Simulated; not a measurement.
The elements of this relaxed trial crystal are hidden behind letters.

```
lattice vectors (Å)
  -2.2313    2.2313    6.1715
   2.2313   -2.2313    6.1715
   2.2313    2.2313   -6.1715
fractional positions
X 0.0000 0.0000 0.0000
Z 0.2464 0.2464 0.0000
Z 0.7536 0.7536 0.0000
Z 0.5000 0.5000 0.0000
```

All numbers below come from DFT PBE, scalar-relativistic, plane waves, PAW. Cutoff 420 eV, Γ-centred 12×12×12 mesh (4-atom cell), Gaussian smearing of 0.10 eV, no spin polarisation.

| Quantity | Value |
| --- | --- |
| Space group | I4/mmm (No. 139) |
| Conventional cell | a = 4.463 Å, c = 12.343 Å |
| Volume per atom | 30.73 Å³ |
| Density | 6.69 g/cm³ |
| Formation energy | −0.09 eV/atom |
| Gap on the 12×12×12 mesh of the 4-atom cell | 0 eV (a metal) |

Energies are uncorrected and count from the elements' standard states at the same level.

**Question.** X is a d-block element of period 5 and Z is a p-block element of period 5. Which elements are they?

**Answer.** X = Cd, Z = Te, so the formula is CdTe3. Density times volume gives a mean mass of 6.69 × 30.73/1.6605 = 123.8 u per atom, and this set has 123.8 u. Among the elements that the hints allow, noble gases aside, only these give it. Around Cd lie 6 Te at 3.04–3.16 Å; Te on a site of symmetry 4mm is surrounded by 1 Cd at 3.04 Å and 5 Te at 3.13–3.16 Å; around Te on a site of symmetry 4/mmm lie 2 Te at 3.13 Å and 4 Cd at 3.16 Å.

These runs have no spin–orbit coupling, which can matter for Te. A structure relaxed within its symmetry needn't be a true minimum. Another cell of the same search, in Im-3m, lies 35 meV/atom lower, so this cell isn't the stable form at this level.

Cost: 3 of the runs behind this (PBE cell relaxation; inputs of 4 atoms) took 11 to 98 s of wall time each, on one thread of Intel Xeon 6975P-C (Granite Rapids). Launch command: `dft run input.yaml --threads 1 --pin off --max-ram 2560MiB --backend cpu --events-out ev --progress --plain --runs-dir out`. The hosts were shared, so the times are rough. The program was a development build.
